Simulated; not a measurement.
Coordination and ¹⁷O quadrupole coupling in WO3

Cell: an entry of the Crystallography Open Database (COD) whose atoms were relaxed with PBE, the cell held.

Space group P4/ncc:1 (No. 130); a = 5.2885, c = 7.8626 Å.

| site | Wyckoff | site symmetry | x | y | z |
| --- | --- | --- | --- | --- | --- |
| W | 4c | 4.. | 0.5000 | 0.0000 | 0.2818 |
| O5 | 8f | ..2 | 0.2117 | 0.7883 | 0.2500 |
| O13 | 4c | 4.. | 0.5000 | 0.0000 | 0.0056 |

One atom of each set is listed.

Level of theory: DFT, PBE, plane waves and PAW, with spin–orbit coupling, 420 eV cutoff, Γ-centred 5×5×3 k-points, Fermi–Dirac smearing 0.02 eV.

Q(¹⁷O) = -25.58 mb.

Problem. Order the O environments from the weakest to the strongest quadrupole coupling.
A. O5: 2 W at 1.91 Å, angle 163°
B. O13: 2 W at 1.76–2.17 Å, angle 180°

Solution. B (1.14 MHz, η = 0.00), A (2.91 MHz, η = 0.42).

An axis of threefold or higher order runs through O13, so V_zz lies along it and η is zero. At O5 V_zz points along the line of its two bonds (within 12°).

The run behind this (16 atoms in its input) took 42 s of wall time on 4 threads of Intel Xeon Platinum 8259CL (Skylake/Cascade Lake), with a peak memory of 2.4 GiB. The host was shared, so the time is rough. The program was a development build.
